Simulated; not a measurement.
# Nb started on a Pb site in rocksalt PbSe, 64 atoms, charge +1

All numbers come from an electronic-structure code (PAW, plane waves, no spin–orbit coupling) at the single k point (¼, ¼, ¼) without its symmetry partners. The atoms were relaxed with PBEsol in a fixed cell; other functionals are single points on those atoms unless said otherwise. The valence top and gap of the host come from the perfect supercell at Γ, which can miss a band edge that doesn't fold there, PBEsol gap 0.11 eV, HSE06 gap 0.71 eV. The charge correction uses an assumed dielectric constant of 210.

Cell: a = 12.200 Å, b = 12.200 Å, c = 12.200 Å, α = 90.00°, β = 90.00°, γ = 90.00°.

Nearest atoms after relaxation, from the placed atom (for vacancies from the middle of the vacant sites): Se at 2.56 Å, Se at 2.58 Å, Se at 2.59 Å, Se at 2.73 Å, Se at 2.74 Å, Se at 2.78 Å.

Chemical potentials μ are those of reference phases of the elements at zero temperature by the same functional (the usual solids, diamond for C, grey Sn, and the molecules H2, N2, O2, F2, Cl2, Br2 and S8).

```tsv
functional	E(defect) − E(host) − Σ nμ + q·E_VBM (eV)	monopole (eV)	alignment (eV)	formation energy at E_F = VBM (eV)	moment (μB)	wall time, shared host
PBEsol	1.35	0.01	0.04	1.40	0 (no spin)	20 s on NVIDIA GB200 (relaxation)
```

Task: Estimate the formation energy and moment that HSE06 gives on these atoms.

Result: 1.02 eV at E_F = VBM (0.99 eV before the monopole term 0.01 eV and the alignment 0.02 eV), moment 0 (no spin).

Task: How does the monopole term follow by hand for this cubic cell?

Result: q²·α·e²/(4πε₀)/(2εL) with the Madelung constant α = 2.837 and e²/4πε₀ = 14.40 eV·Å: 1 × 2.837 × 14.40 / (2 × 210 × 12.200) = 0.01 eV.

HSE06 one-electron levels near the gap (the ten most localised at most), from the host's valence top, not corrected for the charge's images:

| level (eV) | spin | filling | atoms sharing it | element of the atom with most weight |
| --- | --- | --- | --- | --- |
| 0.67 | both | 2.00 | 3.7 | Nb |

The charge may sit partly in a band of the host, at the cell's one k point and not at the band edge; then the formation energy is too high and the charge correction doesn't apply as it stands.

The runs had no spin polarisation though PBEsol leaves holes or close levels at the Fermi level; a state of higher spin may be lower.

All elements are taken at their own reference at once; growth conditions shift these energies, within the limits that competing phases set.

One k point and a cell of this size can leave errors of several tenths of an eV in such numbers.
